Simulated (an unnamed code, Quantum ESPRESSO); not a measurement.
# honeycomb CdS, layer by layer, part 2 of 7

Aim: screening, gap and ionisation potential of honeycomb CdS against the number of layers.

Quantum ESPRESSO 7.5; plane-wave DFT, PBE, SG15 norm-conserving pseudopotentials; geometry by the unnamed code with PAW datasets.

So far. Step 2 (Geometry from the unnamed code, 1 layer): Little changed from the start: no atom moved by 0.005 Å and no cell edge by 0.1 %.

## 3. Self-consistent run, 1 layer: no field

The zero-field run is the reference. tefield and dipfield are on already, so that all runs share k-points and boundary.

Level of this step: plane-wave DFT, PBE, SG15 norm-conserving pseudopotentials (Quantum ESPRESSO 7.5).

n1.f0.in

```
&control
  prefix = 'n1.f0'
  outdir = './out'
  pseudo_dir = './pseudo'
  calculation = 'scf'
  tprnfor = .true.
  tefield = .true.
  dipfield = .true.
/
&system
  ibrav = 0
  nat = 2
  ntyp = 2
  ecutwfc = 60
  ecutrho = 240
  occupations = 'smearing'
  smearing = 'fd'
  degauss = 0.004
  edir = 3
  emaxpos = 0.97
  eopreg = 0.04
  eamp = 0.0
  nbnd = 17
/
&electrons
  conv_thr = 1e-09
  mixing_beta = 0.4
  electron_maxstep = 120
  mixing_mode = 'plain'
/
ATOMIC_SPECIES
  S   32.0600  S_ONCV_PBE-1.2.upf
  Cd  112.4140  Cd_ONCV_PBE-1.2.upf
CELL_PARAMETERS angstrom
  4.25000000000932 0.00000000000000 0.00000000000000
  -2.12500000000466 3.68060796609193 0.00000000000000
  0.00000000000000 0.00000000000000 17.00000000000000
ATOMIC_POSITIONS crystal
  S   0.666666666667 0.333333333333 0.500000000000
  Cd  0.333333333333 0.666666666667 0.500000000000
K_POINTS automatic
  6 6 1 0 0 0
```

Command:

```sh
$ OMP_NUM_THREADS=1 mpirun -n 4 pw.x -nk 2 -in n1.f0.in > n1.f0.out
```

The log of the run:

```text
Program PWSCF v.7.5 starts
[citation notice left out]

     Parallel version (MPI & OpenMP), running on       4 processor cores
     Number of MPI processes:                 4
     Threads/MPI process:                     1

     MPI processes distributed on     1 nodes
[...]
Current dimensions of program PWSCF are:
     Max number of different atomic species (ntypx) = 10
     Max number of k-points (npk) =  40000
     Max angular momentum in pseudopotentials (lmaxx) =  4
     Presently no symmetry can be used with electric field

     K-points division:     npool     =       2
     R & G space division:  proc/nbgrp/npool/nimage =       2
     Subspace diagonalization in iterative solution of the eigenvalue problem:
     a serial algorithm will be used

     Parallelization info
     --------------------
     sticks:   dense  smooth     PW     G-vecs:    dense   smooth      PW
     Min         534     534    156                56378    56378    9366
     Max         535     535    157                56389    56389    9381
     Sum        1069    1069    313               112767   112767   18747

     Using Slab Decomposition

     bravais-lattice index     =            0
     lattice parameter (alat)  =       8.0313  a.u.
     unit-cell volume          =    1794.5436 (a.u.)^3
     number of atoms/cell      =            2
     number of atomic types    =            2
     number of electrons       =        26.00
     number of Kohn-Sham states=           17
     kinetic-energy cutoff     =      60.0000  Ry
     charge density cutoff     =     240.0000  Ry
     scf convergence threshold =      1.0E-09
     mixing beta               =       0.4000
     number of iterations used =            8  plain     mixing
     Exchange-correlation= PBE
                           (   1   4   3   4   0   0   0)

     celldm(1)=   8.031336  celldm(2)=   0.000000  celldm(3)=   0.000000
     celldm(4)=   0.000000  celldm(5)=   0.000000  celldm(6)=   0.000000

     crystal axes: (cart. coord. in units of alat)
               a(1) = (   1.000000   0.000000   0.000000 )
               a(2) = (  -0.500000   0.866025   0.000000 )
               a(3) = (   0.000000   0.000000   4.000000 )

     reciprocal axes: (cart. coord. in units 2 pi/alat)
               b(1) = (  1.000000  0.577350 -0.000000 )
               b(2) = (  0.000000  1.154701  0.000000 )
               b(3) = (  0.000000 -0.000000  0.250000 )

     PseudoPot. # 1 for S  read from file:
     ./pseudo/S_ONCV_PBE-1.2.upf
     Pseudo is Norm-conserving, Zval =  6.0
     Generated using ONCVPSP code by D. R. Hamann
     Using radial grid of  602 points,  4 beta functions with:
                l(1) =   0
                l(2) =   0
                l(3) =   1
                l(4) =   1

     PseudoPot. # 2 for Cd read from file:
     ./pseudo/Cd_ONCV_PBE-1.2.upf
     Pseudo is Norm-conserving, Zval = 20.0
     Generated using ONCVPSP code by D. R. Hamann
     Using radial grid of  602 points,  6 beta functions with:
                l(1) =   0
                l(2) =   0
                l(3) =   1
                l(4) =   1
                l(5) =   2
                l(6) =   2

     atomic species   valence    mass     pseudopotential
     S                 6.00    32.06000     S ( 1.00)
     Cd               20.00   112.41400     Cd( 1.00)

     No symmetry found

   Cartesian axes

     site n.     atom                  positions (alat units)
         1        S      tau(   1) = (   0.5000000   0.2886751   2.0000000  )
         2        Cd     tau(   2) = (  -0.0000000   0.5773503   2.0000000  )

     number of k points=    20  Fermi-Dirac smearing, width (Ry)=  0.0040
                       cart. coord. in units 2pi/alat
        k(    1) = (   0.0000000   0.0000000   0.0000000), wk =   0.0555556
        k(    2) = (   0.0000000   0.1924501   0.0000000), wk =   0.1111111
        k(    3) = (   0.0000000   0.3849002   0.0000000), wk =   0.1111111
        k(    4) = (   0.0000000  -0.5773503   0.0000000), wk =   0.0555556
        k(    5) = (   0.1666667   0.0962250   0.0000000), wk =   0.1111111
        k(    6) = (   0.1666667   0.2886751   0.0000000), wk =   0.1111111
        k(    7) = (   0.1666667   0.4811252   0.0000000), wk =   0.1111111
        k(    8) = (   0.1666667  -0.4811252   0.0000000), wk =   0.1111111
        k(    9) = (   0.1666667  -0.2886751   0.0000000), wk =   0.1111111
        k(   10) = (   0.1666667  -0.0962250   0.0000000), wk =   0.1111111
[...]
k(   20) = (  -0.5000000  -0.8660254   0.0000000), wk =   0.0555556

     Dense  grid:   112767 G-vectors     FFT dimensions: (  40,  40, 160)

     Initial potential from superposition of free atoms

     starting charge      25.9552, renormalised to      26.0000

     negative rho (up, down):  2.534E-04 0.000E+00

     Adding external electric field

     Computed dipole along edir(3) :
        Dipole                0.0000 Ry au,          0.0000 Debye
        Dipole field          0.0000 Ry au,

        Potential amp.       -0.0000 Ry
        Total length         30.8403 bohr

     Starting wfcs are random

     Self-consistent Calculation

     iteration #  1     ecut=    60.00 Ry     beta= 0.40
     Davidson diagonalization with overlap
     ethr =  1.00E-02,  avg # of iterations = 12.7

     Threshold (ethr) on eigenvalues was too large:
     Diagonalizing with lowered threshold

     Davidson diagonalization with overlap
     ethr =  7.54E-04,  avg # of iterations =  1.6

     negative rho (up, down):  2.881E-05 0.000E+00

     Adding external electric field

     Computed dipole along edir(3) :
        Dipole               -0.0005 Ry au,         -0.0013 Debye
        Dipole field         -0.0000 Ry au,

        Potential amp.        0.0002 Ry
        Total length         30.8403 bohr

     total energy              =    -331.34200540 Ry
     estimated scf accuracy    <       0.19085646 Ry

     iteration #  2     ecut=    60.00 Ry     beta= 0.40
[...]
negative rho (up, down):  9.632E-06 0.000E+00

[...]
Dipole                0.0000 Ry au,          0.0001 Debye
[...]
total energy              =    -331.38117452 Ry
     estimated scf accuracy    <       0.00745097 Ry

     iteration #  3     ecut=    60.00 Ry     beta= 0.40
[...]
negative rho (up, down):  1.043E-07 0.000E+00

[...]
Dipole                0.0000 Ry au,          0.0001 Debye
[...]
total energy              =    -331.38123317 Ry
     estimated scf accuracy    <       0.00252305 Ry

     iteration #  4     ecut=    60.00 Ry     beta= 0.40
[...]
negative rho (up, down):  7.341E-08 0.000E+00

[...]
Dipole                0.0001 Ry au,          0.0001 Debye
[...]
total energy              =    -331.38140853 Ry
     estimated scf accuracy    <       0.00006526 Ry

     iteration #  5     ecut=    60.00 Ry     beta= 0.40
[...]
Dipole               -0.0001 Ry au,         -0.0002 Debye
[...]
total energy              =    -331.38142142 Ry
     estimated scf accuracy    <       0.00001149 Ry

     iteration #  6     ecut=    60.00 Ry     beta= 0.40
[...]
Dipole                0.0000 Ry au,          0.0000 Debye
[...]
total energy              =    -331.38142414 Ry
     estimated scf accuracy    <       0.00000383 Ry

     iteration #  7     ecut=    60.00 Ry     beta= 0.40
[...]
Dipole               -0.0000 Ry au,         -0.0000 Debye
[...]
total energy              =    -331.38142387 Ry
     estimated scf accuracy    <       0.00000082 Ry

     iteration #  8     ecut=    60.00 Ry     beta= 0.40
[...]
Dipole                0.0000 Ry au,          0.0001 Debye
[...]
total energy              =    -331.38142414 Ry
     estimated scf accuracy    <       0.00000006 Ry

     iteration #  9     ecut=    60.00 Ry     beta= 0.40
[...]
Dipole                0.0000 Ry au,          0.0000 Debye
[...]
total energy              =    -331.38142413 Ry
     estimated scf accuracy    <       0.00000003 Ry

     iteration # 10     ecut=    60.00 Ry     beta= 0.40
[...]
Dipole               -0.0000 Ry au,         -0.0000 Debye
[...]
End of self-consistent calculation

          k = 0.0000 0.0000 0.0000 ( 14035 PWs)   bands (ev):

  -104.6565 -65.7175 -65.7010 -65.7010 -14.9719 -11.0253 -11.0253 -10.4452
   -10.4452 -10.2171  -4.5019  -3.3330  -3.3330  -1.6914   1.8590   2.0410
     2.9907

          k = 0.0000 0.1925 0.0000 ( 14023 PWs)   bands (ev):

  -104.6565 -65.7175 -65.7011 -65.7010 -14.8880 -10.9748 -10.9555 -10.4743
   -10.4493 -10.1974  -4.6306  -4.2940  -3.7042  -0.5536   1.8866   2.3397
     3.1800

          k = 0.0000 0.3849 0.0000 ( 14095 PWs)   bands (ev):

  -104.6565 -65.7175 -65.7012 -65.7011 -14.7190 -10.8058 -10.8028 -10.5299
   -10.4574 -10.1500  -6.2097  -4.3518  -3.8228   0.3539   1.6237   2.9078
     3.8295

          k = 0.0000-0.5774 0.0000 ( 14116 PWs)   bands (ev):

  -104.6565 -65.7175 -65.7013 -65.7011 -14.6345 -10.7251 -10.6653 -10.5565
   -10.4615 -10.1107  -6.9141  -4.6457  -3.5461   0.4887   1.3316   3.8359
     4.3884

          k = 0.1667 0.0962 0.0000 ( 14023 PWs)   bands (ev):

  -104.6565 -65.7175 -65.7011 -65.7010 -14.8880 -10.9748 -10.9555 -10.4743
   -10.4493 -10.1974  -4.6306  -4.2940  -3.7042  -0.5536   1.8866   2.3397
     3.1799

          k = 0.1667 0.2887 0.0000 ( 14076 PWs)   bands (ev):

  -104.6565 -65.7175 -65.7012 -65.7011 -14.7614 -10.9005 -10.8072 -10.5126
   -10.4591 -10.1568  -5.7352  -4.4231  -3.9507   0.5354   1.7596   2.7915
     3.2942

[...]
the Fermi energy is    -2.4848 ev

!    total energy              =    -331.38142414 Ry
     estimated scf accuracy    <          4.7E-10 Ry
     smearing contrib. (-TS)   =      -0.00000000 Ry
     internal energy E=F+TS    =    -331.38142413 Ry

     The total energy is F=E-TS. E is the sum of the following terms:
     one-electron contribution =    -848.53399664 Ry
     hartree contribution      =     417.06986407 Ry
     xc contribution           =     -32.21043022 Ry
     ewald contribution        =     132.29313866 Ry
     electric field correction =       0.00000000 Ry

     convergence has been achieved in  10 iterations

     Forces acting on atoms (cartesian axes, Ry/au):

     atom    1 type  1   force =    -0.00000006   -0.00000003    0.00000036
     atom    2 type  2   force =     0.00000006    0.00000003   -0.00000036

     Total force =     0.000001     Total SCF correction =     0.000022
     SCF correction compared to forces is large: reduce conv_thr to get better values

[...]
=------------------------------------------------------------------------------=
   JOB DONE.
=------------------------------------------------------------------------------=
```

Numbers from this step:

* free energy: -4508.6740 eV
* Fermi energy: -2.485 eV
* dipole along the normal: 0 e·Å
* valence top, on the run's zero: -3.333 eV
* conduction bottom, on the run's zero: -1.691 eV
* gap by band count: 1.642 eV

The run needed 10 iterations to bring the estimated error under 1e-09 Ry.

## 4. Electrostatic potential, 1 layer

plot_num = 11 writes the bare and Hartree potential. It leaves out exchange and correlation, which fade slowly, so it flattens close to the surface.

n1.f0.pot.in

```
&inputpp
  prefix = 'n1.f0'
  outdir = './out'
  filplot = 'n1.f0.pot.dat'
  plot_num = 11
/
```

Command:

```sh
$ OMP_NUM_THREADS=1 mpirun -n 4 pp.x -in n1.f0.pot.in > n1.f0.pot.out
```

The log of the run:

```text
[banner, memory and clock lines left out]
Program POST-PROC v.7.5 starts

          URL

     ./out/n1.f0.save/

     IMPORTANT: XC functional enforced from input :
     Exchange-correlation= PBE
                           (   1   4   3   4   0   0   0)
     Any further DFT definition will be discarded
     Please, verify this is what you really want

     Adding external electric field

     Computed dipole along edir(3) :
        Dipole               -0.0000 Ry au,         -0.0000 Debye
        Dipole field         -0.0000 Ry au,

        Potential amp.        0.0000 Ry
        Total length         30.8403 bohr

     Calling punch_plot, plot_num =  11

     Adding external electric field

     Computed dipole along edir(3) :
        Dipole               -0.0000 Ry au,         -0.0000 Debye
        Dipole field         -0.0000 Ry au,

        Potential amp.        0.0000 Ry
        Total length         30.8403 bohr

     Writing data to file  n1.f0.pot.dat
     Message from routine chdens:
     namelist plot not found or invalid, exiting
```

Numbers from this step:

```
slope of the potential above                                          : 3.76e-5 eV/Å
upper vacuum line continued to the top atoms, over the valence top    : 5.794 eV
slope of the potential below                                          : -2.41e-5 eV/Å
lower vacuum line continued to the bottom atoms, over the valence top : 5.794 eV
vacuum level at the upper face over the valence top of the mesh       : 5.794 eV
vacuum level at the lower face over the valence top of the mesh       : 5.794 eV
```

Electrostatic potential energy of an electron, with the sawtooth; zero at the highest filled level of the SCF mesh. The potential energy, planar mean by z:

```
z (Å)  potential energy, planar mean (eV)
    0                                5.79
    1                                5.79
    2                                5.79
    3                                5.79
    4                                5.79
    5                                5.79
    6                                5.75
    7                                5.09
    8                               -6.14
    9                               -6.14
   10                                5.09
   11                                5.75
   12                                5.79
   13                                5.79
   14                                5.79
   15                                5.79
   16                                5.79
```

## 5. Ground state, 1 layer: field 0.1 V/Å

eamp is the field in Hartree atomic units (1 a.u. = 51.42 V/Å). With dipfield on, it is the field in the vacuum beside an isolated sheet. The run starts from the density of the one before.

n1.f1.in is the input of step 3 with these lines changed:

```diff
@@ -1,3 +1,3 @@
 &control
-  prefix = 'n1.f0'
+  prefix = 'n1.f1'
   outdir = './out'
@@ -21,3 +21,3 @@
   eopreg = 0.04
-  eamp = 0.0
+  eamp = 0.00194469
   nbnd = 17
@@ -29,2 +29,3 @@
   mixing_mode = 'plain'
+  startingpot = 'file'
 /
```

Command:

```sh
$ cp -r out/n1.f0.save out/n1.f1.save
$ OMP_NUM_THREADS=1 mpirun -n 4 pw.x -nk 2 -in n1.f1.in > n1.f1.out
```

The log of the run:

```text
[banner, memory and clock lines left out]
Program PWSCF v.7.5 starts
[...]
number of electrons       =        26.00
     number of Kohn-Sham states=           17
     kinetic-energy cutoff     =      60.0000  Ry
     charge density cutoff     =     240.0000  Ry
[...]
number of k points=    20  Fermi-Dirac smearing, width (Ry)=  0.0040
[...]
Dense  grid:   112767 G-vectors     FFT dimensions: (  40,  40, 160)
     The initial density is read from file :
[...]
Starting wfcs are random
[...]
estimated scf accuracy    <       0.00079585 Ry
[...]
estimated scf accuracy    <       0.00019554 Ry
[...]
estimated scf accuracy    <       0.00000282 Ry
[...]
estimated scf accuracy    <       0.00000100 Ry
[...]
estimated scf accuracy    <       0.00000012 Ry
[...]
estimated scf accuracy    <       0.00000002 Ry
[...]
estimated scf accuracy    <          6.9E-09 Ry
[...]
Computed dipole along edir(3) :
        Dipole                0.0429 Ry au,          0.1091 Debye
        Dipole field          0.0003 Ry au,
        E field amplitude [Ha a.u.]:  1.9447E-03
        Potential amp.        0.1014 Ry
        Total length         30.8403 bohr
[...]
the Fermi energy is    -2.4712 ev
!    total energy              =    -331.38150778 Ry
     estimated scf accuracy    <          4.3E-10 Ry
     smearing contrib. (-TS)   =      -0.00000000 Ry
     internal energy E=F+TS    =    -331.38150778 Ry
[...]
one-electron contribution =    -848.53307702 Ry
     hartree contribution      =     417.06899578 Ry
     xc contribution           =     -32.21041110 Ry
     ewald contribution        =     132.29313866 Ry
     electric field correction =      -0.00015410 Ry
     convergence has been achieved in   8 iterations
[...]
Total force =     0.001396     Total SCF correction =     0.000175
[...]
```

Read from the output:

| Quantity | Value |
| --- | --- |
| free energy | -4508.6751 eV |
| Fermi energy | -2.471 eV |
| dipole along the normal | 0.02271 e·Å |
| valence top, on the run's zero | -3.319 eV |
| conduction bottom, on the run's zero | -1.678 eV |
| gap by band count | 1.641 eV |

## 6. Potential by pp.x, 1 layer

n1.f1.pot.in

```
&inputpp
  prefix = 'n1.f1'
  outdir = './out'
  filplot = 'n1.f1.pot.dat'
  plot_num = 11
/
```

Command:

```sh
$ OMP_NUM_THREADS=1 mpirun -n 4 pp.x -in n1.f1.pot.in > n1.f1.pot.out
```

Numbers from this step:

```
slope of the potential above                                          : 0.1000 eV/Å
upper vacuum line continued to the top atoms, over the valence top    : 5.663 eV
slope of the potential below                                          : 0.09997 eV/Å
lower vacuum line continued to the bottom atoms, over the valence top : 5.926 eV
```

The slope in the vacuum is 0.100 eV/Å for an applied 0.10 V/Å, as it should be.

(Continued in part 3 of 7.)

[Logs are printed without paths, hosts, clocks, repeated set-up lines and the standing remarks that a program may print on its own settings, such as how far it seeks lower states.]

[Hosts, paths, dates, database ids (printed as entryN), source tags and the programs' standing remarks are cut or masked in the printed files.]

[Maps of the electrostatic potential energy from the unnamed code leave out the sawtooth potential of an applied field or a dipole correction, so their vacuum need not be flat; planar profiles and work functions include it.]
